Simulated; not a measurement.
## NaAg2: from a trial structure to a relaxed crystal

Computed with an electronic-structure code, DFT PBE, scalar-relativistic, plane waves, PAW. Cutoff 420 eV, Γ-centred k mesh, Gaussian smearing, no spin polarisation in the final step.

NaAg2 was placed on the fluorite structure type (Fm-3m, No. 225), with Na in place of Ca, Ag in place of F, at a guessed volume.

```
CELL_PARAMETERS angstrom
0.00000 3.13416 3.13416
3.13416 0.00000 3.13416
3.13416 3.13416 0.00000
ATOMIC_POSITIONS crystal
Na 0.00000 0.00000 0.00000
Ag 0.25000 0.25000 0.25000
Ag 0.75000 0.75000 0.75000
```

Cell and atoms relax at zero pressure; the relaxation can't lower the symmetry of the start. After a coarse first stage the cell is made exact in the group found at 0.06 Å.

The zero of energy is the elements' standard structures at the same level; no fitted shifts are applied.

(1) Which crystal results?

(2) What are its volume, energy, density and gap?

Answers

(1) It keeps Fm-3m (No. 225). The result has the fluorite structure. Conventional cell: a = 6.636 Å. Around Na lie 8 Ag at 2.87 Å; around Ag lie 4 Na at 2.87 Å and 6 Ag at 3.32 Å.

```
Na Ag
1.0
     0.00000    3.31789    3.31789
     3.31789    0.00000    3.31789
     3.31789    3.31789    0.00000
Na Ag
1 2
Direct
  0.00000 0.00000 0.00000
  0.25000 0.25000 0.25000
  0.75000 0.75000 0.75000
```

(2) The volume per atom is 24.35 Å³ and the density is 5.43 g/cm³. The energy over the elements is 0.36 eV/atom. The gap on the 12×12×12 mesh is 0 eV (a metal).

The final run used a 12×12×12 mesh on its 3-atom cell and 0.10 eV smearing. The k mesh leaves about 4 meV/atom of noise in metals. Symmetry constrained the relaxation, so the result can be a saddle point.

Cost: 3 runs of about 0.58 core-minutes in all, on Arm Neoverse V2 (shared hosts).